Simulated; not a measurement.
## What DFT gives for Li4TaMn3As4

```
CELL_PARAMETERS angstrom
4.18850 -0.09557 -6.53643
-0.07792 4.40286 0.01218
4.00910 -0.06027 6.41265
ATOMIC_POSITIONS crystal
Mn 0.99705 0.00064 0.99733
Mn 0.49926 0.01719 0.50421
Ta 0.24875 0.50433 0.24520
Mn 0.75895 0.50071 0.75150
As 0.12520 0.49294 0.87676
As 0.60984 0.49828 0.37458
As 0.12165 0.00135 0.37006
As 0.63189 0.00478 0.87366
Li 0.26131 0.99945 0.75388
Li 0.74857 0.00293 0.24964
Li 0.00140 0.48962 0.49848
Li 0.50031 0.50642 0.00435
```

The numbers come from plane-wave PAW DFT: PBE, no spin polarisation, 420 eV, 3×4×3 (shifted by 0.5, 0.5, 0.5 steps) k points, fermi-dirac occupations (width 0.1 eV). Nothing was relaxed.

Question: What do density and ELF say about some of the short contacts?

Answer: Ta–As at 2.53 Å: least valence density 0.51 e/Å³ and ELF 0.47 there. Mn–As at 2.53 Å: least valence density 0.39 e/Å³ and ELF 0.42 there. As–Li at 2.56 Å: least valence density 0.12 e/Å³ and ELF 0.05 there. These are pseudo-fields; inside the PAW spheres they differ from the all-electron ones.

Question: What is the formation energy?

Answer: -0.01 eV an atom against the elements' usual phases (free molecules for gases, crystals otherwise, with no correction for O₂ or N₂), too near zero to call. Relaxing would lower it.

Question: Which atom feels the largest force, and which way?

Answer: The largest is on As8: 2.13 eV/Å, components (-0.01, 0.04, -2.13). It makes 53° with the line to a nearest neighbour, Mn2 at 2.53 Å.

Question: Metal or insulator?

Answer: It is a metal, with about 15 states/eV a cell as the mean within 0.25 eV of the Fermi level, mostly Mn d (82 %).

Question: What does the stress say?

Answer: The pressure is -12.0 GPa (compression positive), so with the atoms held at these fractions the cell would first shrink; the forces are large, so a full relaxation may end otherwise. The principal stresses -15.7, -11.2, -9.1 GPa differ, so its shape would change too.

Origin: a cell with a point defect, so it need not be a known compound. Caveats: no spin polarisation, so a magnetic state may lie lower; the k mesh is coarse if the cell is a metal; atoms or cell far from equilibrium.

It took 48 s on 2 threads of Arm Neoverse N1 (shared host), peak memory 0.73 GiB, starting from a saved density. The time holds forces, stress, DOS, ELF.
